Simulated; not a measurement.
# Phonon spectrum of CdCl$_{2}$

These are results of an electronic-structure code, DFT PBE, scalar-relativistic, plane waves, PAW, not measurements. Settings: 420 eV plane-wave cutoff, Γ-centred 8×8×4 mesh, fixed occupations. No spin polarisation. Phonons by linear response, acoustic sum rule imposed.

The cell, relaxed at this level:
```
Cd Cl
1.0
     3.38383   -1.95381   -0.01135
     3.38383    1.95381   -0.01135
    -2.15596    0.00000    6.75818
Cd Cl
1 2
Direct
  0.00000 0.00000 0.00000
  0.73513 0.73513 0.21254
  0.26487 0.26487 0.78746
```

The cell was relaxed from a distorted copy of a database structure. The q mesh is coarse, so values between its points are rough. It needn't be the stable form of this composition. No dispersion correction is applied, so modes and constants that involve weak contacts between layers, chains or molecules come out too soft.

Force constants from linear response on a 2×2×1 q mesh.

Path: Γ–C | C2–Y2–Γ–M2–D | D2–A–Γ | L2–Γ–V2. Only the points of the 2×2×1 mesh were computed; the rest is interpolation, which is rough on so few points. On the mesh no mode is imaginary. Distance along the path (Å⁻¹), then the branches (cm⁻¹, negative for imaginary; the LO field is included):
```
0.000  0 0 0 114 115 138 201 205 216
0.275  -8 31 53 119 122 150 194 203 216
0.550  17 59 86 128 130 164 190 202 211
0.825  12 81 95 137 143 158 199 200 205
1.100  -12 90 94 146 147 156 194 201 204
1.163  -6 87 96 141 146 160 194 201 206
1.290  21 80 100 128 145 168 188 204 209
1.417  34 70 102 114 146 174 179 208 212
1.544  42 64 102 105 150 172 178 211 213
1.730  42 61 102 103 153 170 177 209 215
1.974  26 49 92 107 161 164 167 204 218
2.218  -12 31 64 112 141 148 184 204 218
2.462  -9 10 23 114 118 139 195 205 217
2.583  0 0 0 114 115 137 200 205 216
2.819  -6 24 46 112 130 144 196 204 214
3.055  22 44 81 109 155 156 183 202 214
3.291  38 56 98 109 164 164 173 205 214
3.527  44 60 102 110 158 167 177 209 213
3.675  37 66 100 117 151 175 175 208 211
3.824  23 78 98 132 146 168 186 206 207
3.973  -8 88 94 145 146 157 194 203 204
4.121  -13 90 94 144 148 154 195 203 204
4.248  6 84 96 135 147 158 195 202 206
4.501  17 66 91 125 137 163 198 199 205
4.755  -15 34 66 124 126 161 186 200 206
5.008  -26 -23 8 122 122 138 148 208 215
5.193  -29 -24 -23 121 122 134 134 209 219
5.309  -25 -21 -20 119 120 135 135 208 219
5.425  -17 -14 -13 116 117 137 137 206 220
5.542  -6 -5 -5 115 115 137 138 206 220
5.600  38 60 102 111 157 166 172 211 218
5.845  33 56 98 110 163 163 167 206 220
6.090  18 44 82 110 150 154 178 202 219
6.335  -8 24 46 112 127 144 191 204 218
6.580  0 0 0 114 115 138 196 205 217
6.698  -7 13 23 113 119 140 199 205 215
6.933  9 36 65 107 144 151 190 203 213
7.168  30 53 92 103 163 165 173 204 213
7.403  42 62 102 103 156 170 178 210 213
```

Timing: the PBE phonon run behind this took 9.6 min of wall time on one thread of Arm Neoverse V1, with a peak memory of 1.1 GiB. Command: `dft run input.yaml --threads 1 --pin off --max-ram 2560MiB --backend cpu --events-out ev --progress --plain --runs-dir out`. The host was shared with other jobs. The program was a development build.
